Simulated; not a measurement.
# K$_{2}$TeBr$_{6}$: single run

input.yaml:

```yaml
crystal:
  lattice:
    - [0.0, 7.44711, 0.0]
    - [7.44711, 0.0, 0.0]
    - [3.723555, 3.723555, -5.265948]
  atoms:
    - { symbol: Te, position: [0.0, 0.0, 0.0] }
    - { symbol: K, position: [0.25, 0.75, 0.5] }
    - { symbol: K, position: [0.75, 0.25, 0.5] }
    - { symbol: Br, position: [0.25, 0.25, 0.5] }
    - { symbol: Br, position: [0.75, 0.75, 0.5] }
    - { symbol: Br, position: [0.251, 0.251, 0.0] }
    - { symbol: Br, position: [0.251, 0.749, 0.0] }
    - { symbol: Br, position: [0.749, 0.749, 0.0] }
    - { symbol: Br, position: [0.749, 0.251, 0.0] }
  symmetry: { tolerance: 0.0003 }
kpoints:
  mp_grid: { grid: [4, 4, 4], shift: [0, 0, 0] }
magnetization:
  spin_polarized: false
scf:
  occupations: { method: gaussian, width: 0.005 }
  eigensolver: { kind: davidson }
hamiltonian:
  pseudopotentials: { kind: paw }
  xc: pbe
basis:
  ecutwfc: 420
  precision: f64
  xc_grid: 3
output:
  forces: true
  stress: true
  eigenvalues: true
```

Launch command:

```bash
dft run input.yaml --threads 1 --pin off --max-ram 2560MiB --backend cpu --events-out ev --progress --plain --runs-dir out
```

Origin of the cell: a known structure type with other elements, at an estimated volume, so it need not be a known compound.

Output (shortened):

```
SCF iter   1: F=—  HF=-26763.484120 eV  Δρ=5.36e-4  dr2=5.24e-4
SCF iter   2: F=—  HF=-26763.487211 eV  Δρ=2.79e-4  dr2=1.37e-4  defer=65
SCF iter   3: F=—  HF=-26763.487462 eV  Δρ=8.05e-5  dr2=1.58e-5  defer=5
SCF iter   4: F=—  HF=-26763.487481 eV  Δρ=2.59e-5  dr2=1.80e-6
SCF iter   5: F=—  HF=-26763.487482 eV  Δρ=6.96e-6  dr2=1.87e-7
SCF iter   6: F=-26763.487482 eV  HF=-26763.487482 eV  Δρ=2.12e-6  dr2=1.88e-8
SCF 1 converged in 6 iterations: F = -26763.487482 eV  dr2 = 1.88e-8
SCF converged after 6 iterations
Free energy (F): -26763.487482 eV
Harris-Foulkes:  -26763.487482 eV  (|F-HF|=1.83e-8)
Internal energy: -26763.487482 eV  (E = F + TS)
E sigma→0 (E₀):  -26763.487482 eV
Fermi energy:    4.424740 eV
--- Per-component energies (eV) ---
  E_band       = -659.382617
  E_kinetic    = 1491.906371
  E_local      = -4576.365916  (includes V_loc(G=0)·N_el)
  E_nonlocal   = 136.892363
  E_hartree    = 1924.857563
  E_xc         = -1982.854689
  E_vxc        = -1056.772613  (∫ρ·V_xc dr)
  E_paw        = -19704.707159  (= ΣΔE_a)
  E_vpaw       = -504.760126  (= ΣTr[D̂ρ^β])
  E_aug_tail   = -0.000215  (compensation charges beyond the density's cutoff)
  E_ewald      = -4053.215800
  E_smearing   = -0.000000  (= −TS)
  Σ components = -26763.487482   (vs F -26763.487482, Δ=0.00e0)
--- Forces (eV/Å), atoms counted from 1 ---
  atom   1  Te     0.000000     0.000000     0.000000
  atom   2  K      0.000000    -0.000000     0.000000
  atom   3  K      0.000000     0.000000     0.000000
  atom   4  Br     0.000000     0.000000     0.745340
  atom   5  Br     0.000000     0.000000    -0.745340
  atom   6  Br     0.459555     0.459555     0.000000
  atom   7  Br    -0.459555     0.459555     0.000000
  atom   8  Br    -0.459555    -0.459555     0.000000
  atom   9  Br     0.459555    -0.459555     0.000000
  max |Σ_I F_I| component: 1.11e-16 eV/Å
--- Stress (GPa, compression-positive) ---
        3.175176       0.000000       0.000000
        0.000000       3.175176       0.000000
        0.000000       0.000000       3.411692
  P = ⅓ Tr σ = 3.2540 GPa (32.540 kbar)
```

Caveats: no spin-orbit coupling, though heavy elements are present.

The run took 6.5 s of wall time on 1 CPU thread(s) of a shared host, from the program's own first density.
